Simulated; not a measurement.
**Co, A15: geometry optimisation**

The calculation used DFT, PBE, plane waves (420 eV) with PAW, scalar-relativistic.

k-point mesh 6×6×6, Fermi-Dirac smearing 0.05 eV, starting moments 1.70 ×8 μB. Cell and atoms relax.

Starting structure:

```yaml
crystal:
  lattice:
    - [4.457857647, 0.0, 0.0]
    - [0.0, 4.457857647, 0.0]
    - [0.0, 0.0, 4.457857647]
  atoms:
    - { symbol: Co, position: [0.0, 0.0, 0.0], spin: 1.7 }
    - { symbol: Co, position: [0.5, 0.5, 0.5], spin: 1.7 }
    - { symbol: Co, position: [0.25, 0.0, 0.5], spin: 1.7 }
    - { symbol: Co, position: [0.75, 0.0, 0.5], spin: 1.7 }
    - { symbol: Co, position: [0.5, 0.25, 0.0], spin: 1.7 }
    - { symbol: Co, position: [0.5, 0.75, 0.0], spin: 1.7 }
    - { symbol: Co, position: [0.0, 0.5, 0.25], spin: 1.7 }
    - { symbol: Co, position: [0.0, 0.5, 0.75], spin: 1.7 }
hamiltonian:
  xc: pbe
  pseudopotentials:
    kind: paw
    paw:
      Co: "pseudopotentials/Co.paw"
basis:
  ecutwfc: 420
  fft_grid_basis: typed
kpoints:
  mp_grid: { grid: [6, 6, 6], shift: [0, 0, 0] }
magnetization:
  spin_polarized: true
scf:
  occupations: { method: fermi_dirac, width: 0.05 }
relax:
  max_steps: 60
  f_tol: 0.01
  cell: {}
```

Q: What cell does the relaxation end in?

A: Pm-3n (spin ignored) with a = 4.467 Å; 11.14 Å³ per atom against 11.07 at the start (0.6 %).

Q: How much energy does the relaxation gain?

A: 0.3 meV per atom.

Q: Which magnetic state does it end in?

A: ferromagnetic, net 1.71 μB per atom; moments 1.79 ×6, 1.73 ×2 μB.

The PBE relaxation behind this (8 atoms in its input) needed 1.8 min of wall time on 2 threads (processor not recorded). The program was a development build.
